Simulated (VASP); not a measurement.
Be3V:

```xyz
4
Lattice="3.3334 0.0000 0.0000 0.0000 3.3334 0.0000 0.0000 0.0000 3.3334" Properties=species:S:1:pos:R:3 pbc="T T T"
Be    0.0000    1.6667    1.6667
Be    1.6667    0.0000    1.6667
Be    1.6667    1.6667    0.0000
V     0.0000    0.0000    0.0000
```

The cell was built by a generator and needn't be a form met in nature.

* Program: VASP 6.6.1
* Task: relaxation of cell and atoms
* Functional: PBE
* Potentials or basis: VASP PAW PBE potentials, release 64 (Be, V_sv)
* Cutoff: 600 eV
* k mesh: 8 × 8 × 8
* Occupations: methfessel-paxton, width 0.1 eV
* Spin: collinear spin, ferromagnetic start
* Starting moments: [0.0, 0.0, 0.0, 2.0] μB

At the start: pressure 4.2 GPa; volume 9.26 Å³/atom.

Q: How do energy, volume and symmetry change on relaxing?

A: Over 3 steps the energy falls by 3.3 meV/atom and the volume is 9.52 Å³/atom (+2.8 %); space group Pm-3m (No. 221, to 0.05 Å); moment 0.01 μB per cell.

The path:
| step | energy change (eV) | largest force (eV/Å) | pressure (GPa) | volume (Å³) |
| --- | --- | --- | --- | --- |
| 1 | 0.0000 | 0.0000 | 4.21 | 37.04 |
| 2 | -0.0123 | 0.0000 | -1.19 | 38.36 |
| 3 | -0.0133 | 0.0000 | 0.04 | 38.06 |

Final structure:
```cif
data_structure
_symmetry_space_group_name_H-M 'P 1'
_symmetry_Int_Tables_number 1
_cell_length_a 3.3638
_cell_length_b 3.3638
_cell_length_c 3.3638
_cell_angle_alpha 90.000
_cell_angle_beta 90.000
_cell_angle_gamma 90.000
_cell_volume 38.06
loop_
_atom_site_label
_atom_site_type_symbol
_atom_site_fract_x
_atom_site_fract_y
_atom_site_fract_z
_atom_site_occupancy
Be1 Be 0.00000 0.50000 0.50000 1
Be2 Be 0.50000 0.00000 0.50000 1
Be3 Be 0.50000 0.50000 0.00000 1
V1 V 0.00000 0.00000 0.00000 1
```

The PBE cell relaxation behind this (4 atoms in its input) took 90 s of wall time on one MPI rank of Intel Xeon Platinum 8488C (Sapphire Rapids). Launch command: `mpirun -np 1 vasp_std > vasp.out`. The host was shared, so the time is rough.
